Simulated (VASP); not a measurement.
Crystal: CeO.

```
CELL_PARAMETERS angstrom
2.88810 0.00000 0.00000
0.00000 2.88810 0.00000
0.00000 0.00000 2.88810
ATOMIC_POSITIONS crystal
Ce 0.00000 0.00000 0.00000
O 0.50000 0.50000 0.50000
```

The cell comes from a database or a generator and needn't be the stable form of this composition.

Base run:

```yaml
Program: VASP 6.6.1
Functional: PBEsol
Potentials_or_basis: VASP PAW PBE potentials, release 64 (Ce, O)
Cutoff: 520 eV
k_mesh: 7 × 7 × 7
Occupations: gaussian, width 0.05 eV
Spin: collinear spin, ferromagnetic start
Starting_moments: "[1.0, 0.0] μB"
Fixed_moment: 3 μB
Hubbard_terms: Ce f U = 5 eV
```

Its results: pressure 68.8 GPa; net moment 3.00 μB per cell; site moments Ce +2.28; O +0.40 μB.

The run is repeated on the same cell with these changes: fixed moment from 3 μB to none; further incar settings from ALGO = Normal; EDIFF = 1e-06; NBANDS = 20 to ALGO = Fast; EDIFF = 1e-07. What comes out?

Pressure 45.2 GPa; net moment 0.94 μB per cell; site moments Ce +0.91; O -0.02 μB.

Caveats: the magnetic or orbital state may not be the lowest; the pressure on the cell as given is tens of GPa; the PAW data sets were made with another functional, which shifts forces and pressure a little; the moment is held away from its start (some runs); the total moment is fixed, so each spin has its own Fermi level (some runs).

Run times: of two timed runs behind this (PBEsol+U single point; inputs of 2 atoms), the shorter took 22 s of wall time and the longer 65 s, on one MPI rank of Intel Xeon Platinum 8488C (Sapphire Rapids). Launch command: `mpirun -np 1 vasp_std > vasp.out`. The hosts were shared with other jobs, which can slow a run.
